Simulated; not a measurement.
A single-point calculation of a free-standing MoSi2N4-type monolayer of WSi₂N₄ with the program, at the level PBE. The cell was relaxed with r2SCAN and then strained (uniaxial +2.0 % along x, other directions held), with the atoms relaxed again with r2SCAN; k points keep the names of the unstrained zone.

```yaml
crystal:
  lattice:
    - [2.9537050832, 0.0, 0.0]
    - [-1.4768525416, 2.5078270954, 0.0]
    - [0.0, 0.0, 37.7607894608]
  atoms:
    - { symbol: W, position: [-0.0028916949, -0.0057833898, 0.3442724632] }
    - { symbol: "N", position: [0.3312987714, 0.6625975429, 0.3771854764] }
    - { symbol: "N", position: [0.3312987714, 0.6625975429, 0.31135945] }
    - { symbol: Si, position: [0.3341280602, 0.6682561204, 0.4231847439] }
    - { symbol: Si, position: [0.3341280602, 0.6682561204, 0.2653601825] }
    - { symbol: "N", position: [0.6693523492, 0.3387046984, 0.4359323205] }
    - { symbol: "N", position: [0.6693523492, 0.3387046984, 0.2526126059] }
  periodic: [true, true, false]
kpoints:
  mp_grid: { grid: [12, 12, 1] }
  band_path:
    path:
      - [0.0, 0.0, 0.0]
      - [0.5, 0.0, 0.0]
      - [0.3333333333, 0.3333333333, 0.0]
      - [0.338542, 0.330729, 0.0]
    npoints: 1
hamiltonian:
  xc: pbe
scf:
  occupations: { method: fermi_dirac, width: 0.02 }
  n_extra_bands: 5
output:
  forces: true
  stress: true
  eigenvalues: true
```

In the abridged output below, numbers in square brackets stand for lines, or ends of lines, that were taken out.
```
Functional definition: PBE
Crystal: 7 atoms, lattice volume = 279.709 Å³
Basis set: ecut = 420 eV, 5415 PW (Γ)
Bands: 26, of which v1, the nominal top of the filled ones, is band 21 counted from 1 (20 counted from 0)
[1]
SCF 1 converged in 8 iterations: F = -13198.911290 eV  dr2 = 8.14e-9
Free energy (F): -13198.911290 eV
[2]
--- Forces (eV/Å), atoms counted from 1 ---
[3]
--- 2D stress c σ (N/m, compression-positive) ---
[4]
--- Band table (eV; the first three rows and the last of 43) ---
[5]
```

The rows of the band table are 0: (0, 0, 0) = Γ, 1: (0, 0.083, 0), 2: (0, 1/6, 0), 42: (-1/2, 1/4, 0).

Task: Give the withheld lines. They hold the stress, the forces, the Fermi energy and the band table, the symmetry found.

Result:
```
[1]
Symmetry: 4 space group operations
Space group: Amm2 (ITA 38)
[2]
Fermi energy:    -4.019112 eV
[3]
  atom   1  W       0.00000    -0.01985      0.00000
  atom   2  N       0.00000      0.00732    -0.08816
  atom   3  N       0.00000      0.00732      0.08816
  atom   4  Si      0.00000    -0.01362      0.03589
  atom   5  Si      0.00000    -0.01362    -0.03589
  atom   6  N       0.00000      0.01622      0.30324
  atom   7  N       0.00000      0.01622    -0.30324
[4]
       -5.161073       0.000000       0.000000
        0.000000       2.489020       0.000000
        0.000000       0.000000       0.000000
  P = ½ c Tr σ = -1.3360 N/m
[5]
  k-point 0: bands = […, -9.0718, -8.9238, -7.9097, -7.8144, -7.6122, -4.9490, -2.2326, -1.9967 (-1.9967°), -1.5473, -1.5383, …]
  k-point 1: bands = […, -9.1263, -8.9771, -8.0518, -7.9841, -7.4604, -5.0903, -2.2292, -2.2284, -1.6516 (-1.6516°), -1.3289, …]
  k-point 2: bands = […, -8.8981, -8.7230, -8.4045, -8.2450, -7.4845, -5.5927, -2.2060, -2.1962, -1.5870, -0.8137, …]
  k-point 42: bands = […, -10.3180, -8.9404, -8.2011, -7.8470, -7.6539, -5.9804, -2.2654, -0.6688, -0.4079, 0.0668, …]
```
Only the leading digits can be foreseen; the rest is this run's record.

The PBE gap is indirect, 1.87 eV (Γ to k = (0.339, 0.331, 0)), below the direct gap of 2.26 eV at k = (0.339, 0.331, 0). Edges are sought over the mesh and the listed points. With the atoms held, the mean in-plane stress is -1.34 N/m (compression positive). The largest force is 0.30 eV/Å.

Command: `dft run input.yaml --threads 2 --pin off --max-ram 20275MiB --backend cpu --events-out ev --progress --plain --runs-dir out`. It took 17 s on 2 threads of AMD EPYC 7R13 Processor (Zen 3), on a shared host, load about 1.3 per core; peak host memory 0.83 GiB.

No spin polarisation. The prototype was imposed, so other structures may be more stable.

No spin-orbit coupling is included; it can move band edges with weight on the heavy atoms by tenths of an eV.
